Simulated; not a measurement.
**InSe: zone-centre modes**

Method: DFT PBE, scalar-relativistic, plane waves, PAW. Plane waves to 420 eV; Γ-centred k mesh 16×16×16; Fermi-Dirac smearing of 0.15 eV. No spin polarisation. Phonons by linear response, acoustic sum rule imposed.

Relaxed structure:
```yaml
crystal:
  lattice:
    - [0.00000, 2.96532, 2.96532]
    - [2.96532, 0.00000, 2.96532]
    - [2.96532, 2.96532, 0.00000]
  atoms:
    - { symbol: In, position: [0.00000, 0.00000, 0.00000] }
    - { symbol: Se, position: [0.50000, 0.50000, 0.50000] }
```

The cell was found from a structure generator's guess, not taken from experiment. In a metal, frequencies depend on the k mesh and the smearing, soft modes most.

Optical modes at Γ:
| frequency (meV) | degeneracy |
| --- | --- |
| 10.2 | 3 |

All 3 optical modes at Γ are real: no displacement of atoms at fixed cell lowers the energy to second order. Strains and modes at other wave vectors aren't tested by this run.

Timing: a run of the PBE phonon calculation behind this needed 95 s (wall time) on one thread of Intel Xeon Platinum 8375C (Ice Lake), with a peak memory of 1.3 GiB. The host was shared, and the program was a development build.
